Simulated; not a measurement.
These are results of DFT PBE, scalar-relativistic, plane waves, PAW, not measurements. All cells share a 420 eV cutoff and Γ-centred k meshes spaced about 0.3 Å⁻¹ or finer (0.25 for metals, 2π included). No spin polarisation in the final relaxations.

These are static total energies at zero pressure. All come from trial cells, and lower structures may exist.

Question: These unrelaxed guesses for Zr₆GeRu are each relaxed within their symmetry. Order them by the energy at which they end, lowest first.
A.

Space group P-6m2 (No. 187). a = 6.092 Å, b = 6.092 Å, c = 4.463 Å, α = 90.00°, β = 90.00°, γ = 120.00°
```csv
atom,site,symmetry,x,y,z
Zr,3k,mm2,0.0414,0.5207,0.5000
Zr,3j,mm2,0.6237,0.8118,0.0000
Ge,1e,-6m2,0.6667,0.3333,0.0000
Ru,1b,-6m2,0.0000,0.0000,0.5000
```

B.

Space group Pm-3 (No. 200). a = 5.159 Å, b = 5.159 Å, c = 5.159 Å, α = 90.00°, β = 90.00°, γ = 90.00°
```csv
atom,site,symmetry,x,y,z
Zr,6f,mm2..,0.0000,0.5000,0.7587
Ge,1b,m-3.,0.5000,0.5000,0.5000
Ru,1a,m-3.,0.0000,0.0000,0.0000
```

C.

Space group Fm-3m (No. 225). a = 8.083 Å, b = 8.083 Å, c = 8.083 Å, α = 90.00°, β = 90.00°, γ = 90.00°
```csv
atom,site,symmetry,x,y,z
Zr,24d,m.mm,0.0000,0.7500,0.7500
Ge,4a,m-3m,0.0000,0.0000,0.0000
Ru,4b,m-3m,0.5000,0.0000,0.0000
```

D.

Space group P4/mmm (No. 123). a = 3.450 Å, b = 3.450 Å, c = 13.800 Å, α = 90.00°, β = 90.00°, γ = 90.00°
| atom | site | symmetry | x | y | z |
| --- | --- | --- | --- | --- | --- |
| Zr | 2h | 4mm | 0.5000 | 0.5000 | 0.3750 |
| Zr | 2h | 4mm | 0.5000 | 0.5000 | 0.8750 |
| Zr | 2g | 4mm | 0.0000 | 0.0000 | 0.7500 |
| Ge | 1b | 4/mmm | 0.0000 | 0.0000 | 0.5000 |
| Ru | 1a | 4/mmm | 0.0000 | 0.0000 | 0.0000 |

Answer: D (ends in P4/mmm, 0 meV/atom), B (ends in Pm-3, 29 meV/atom), C (ends in Fm-3m, 81 meV/atom), A (ends in P-6m2, 120 meV/atom).

With atoms moved at random, Pm-3 (by 17 meV/atom) fell into a lower structure; P4/mmm came back. Without a clear test, and held by symmetry: Fm-3m and P-6m2.

Some structure types and database cells were kept out of the candidates from the start, so a known form may be missing.

Time and hardware: 8 of the runs behind this (PBE cell relaxation; inputs of 8 atoms) took 23 s to 3.7 min of wall time each (median 65 s), on one thread of Intel Xeon at 2.7 GHz. Launch command: `dft run input.yaml --threads 1 --pin off --max-ram 2560MiB --backend cpu --events-out ev --progress --plain --runs-dir out`. The hosts were shared, and the program was a development build.
